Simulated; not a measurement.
## Deforming FeP

```
CELL_PARAMETERS angstrom
0.00000 2.34567 2.34567
2.34567 0.00000 2.34567
2.34567 2.34567 0.00000
ATOMIC_POSITIONS crystal
Fe 0.00000 0.00000 0.00000
P 0.50000 0.50000 0.50000
```

Atoms are numbered in the order listed.

Conventional cell: a = 4.691 Å, b = 4.691 Å, c = 4.691 Å, α = 90.00°, β = 90.00°, γ = 90.00°. Around Fe (atom 1) lie 6 P at 2.35 Å. P (atom 2) is surrounded by 6 Fe at 2.35 Å.

The structure comes from a relaxation in the same program, started in the rocksalt type, and has space group Fm-3m. Whether it is a known phase or the ground state wasn't checked.

The magnetic state is the one reached from the start moments; no search over orders was made, so it needn't be the ground state.

Computed with an electronic-structure code, DFT, PBE, all-electron PAW with datasets made for the crystal, scalar-relativistic.

The runs use a Γ-centred 13×13×13 k mesh, Fermi–Dirac smearing of 0.05 eV, cutoff 280 eV (chosen by the program for this cell), spin-polarised from start moments Fe1 3 μB.

The unchanged cell is at 0.06 GPa.

In a metal, stresses and small energies carry noise from the k mesh.

x, y and z are the Cartesian axes of the cell as listed; fractional coordinates follow a strain, and an engineering shear is twice the off-diagonal strain component.

**Question.** With this change (xy engineering shear strain of -1 %), what becomes of the energy and stress and moment?

**Answer.** Energy change under 1 meV/atom; stress change (xx, yy, zz, yz, xz, xy) -0.01, -0.01, -0.02, 0.00, 0.00, -0.20 GPa, compression positive; moment 1.79 → 1.79 μB.

**Question.** With this change (equal xy, yz and zx engineering shear strains of +3 %), what becomes of the energy and stress and moment?

**Answer.** Energy change -2 meV/atom; stress change (xx, yy, zz, yz, xz, xy) -0.36, -0.36, -0.36, 0.60, 0.60, 0.60 GPa, compression positive; moment 1.79 → 1.74 μB.

Run times: 3 timed runs behind this (inputs of 2 atoms) took 34 to 82 s of wall time each, on one thread (processor not recorded). The program was a development build.
